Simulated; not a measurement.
Theory: DFT PBE, scalar-relativistic, plane waves, PAW. Settings: cutoff 420 eV, Γ-centred meshes spaced at most about 0.3 Å⁻¹, and about 0.25 Å⁻¹ or finer for metals (2π included), Gaussian smearing. No spin polarisation.

Each guess is relaxed in cell and atoms at zero pressure, on a coarse mesh first where it starts far from rest and then on a converged one. The steps can't lower the symmetry of the start, but it can rise. Energies are static (0 K, no zero-point motion).

Two unrelaxed guesses for Be₂SbP₃:

A.

```
Be Sb P
1.0
     2.51225   -3.86150    0.00000
     2.51225    3.86150    0.00000
     0.00000    0.00000    5.94554
Be Sb P
2 1 3
Direct
  0.34098 0.65902 0.00000
  0.65902 0.34098 0.00000
  0.00000 0.00000 0.50000
  0.63806 0.36194 0.50000
  0.36194 0.63806 0.50000
  0.00000 0.00000 0.00000
```

B.

```
Be Sb P
1.0
     3.89552    0.00000    0.00000
     0.00000    3.89552    0.00000
     0.00000    0.00000    8.08928
Be Sb P
2 1 3
Direct
  0.50000 0.50000 0.18935
  0.50000 0.50000 0.81065
  0.50000 0.50000 0.50000
  0.00000 0.50000 0.00000
  0.50000 0.00000 0.00000
  0.00000 0.00000 0.00000
```

Question: Which guess leads to the lower structure, and by how much?

Answer: A ends lower, by 32 meV/atom. A: Cmmm at 19.2 Å³/atom → Cmmm at 16.2 Å³/atom; B: P4/mmm at 20.5 Å³/atom → P4/mmm at 21.8 Å³/atom. The shortest distance is 2.34 Å (Be–P) in the end of A and 2.05 Å (Be–Be) in the end of B. The end of A holds P–P pairs (shortest 2.37 Å); the end of B holds P–P nets (shortest 2.20 Å). End of A. Conventional cell: a = 5.059 Å, b = 7.794 Å, c = 4.945 Å. Be has 1 P at 2.34 Å, 2 P at 2.50 Å, 2 Be at 2.65 Å and 2 P at 2.97 Å; around Sb lie 2 P at 2.47 Å and 6 P at 2.71–2.79 Å; around P on a site of symmetry m2m lie 1 P at 2.37 Å, 2 Be at 2.50 Å, 3 Sb at 2.71–2.79 Å and 2 P at 2.95 Å; 1 more site not described. End of B. Conventional cell: a = 4.398 Å, c = 6.772 Å. Around Be lie 1 Be at 2.05 Å, 1 Sb at 2.36 Å and 4 P at 2.43 Å; around Sb lie 2 Be at 2.36 Å; around P on a site of symmetry mmm lie 2 P at 2.20 Å and 4 Be at 2.43 Å; 1 more site not described.

Cells without such a test can be saddle points. Shaken at random and relaxed again, the end of A falls into a cell with space group P1 (No. 1), 0.55 eV/atom lower and the lowest form computed, so it is a saddle point or a shallow minimum. Even the lowest of the cells shown lies +0.49 eV/atom against the elements. Spin–orbit coupling, which can matter for Sb, is left out. Some types were kept out of the candidates beforehand, so the set may lack a known form.
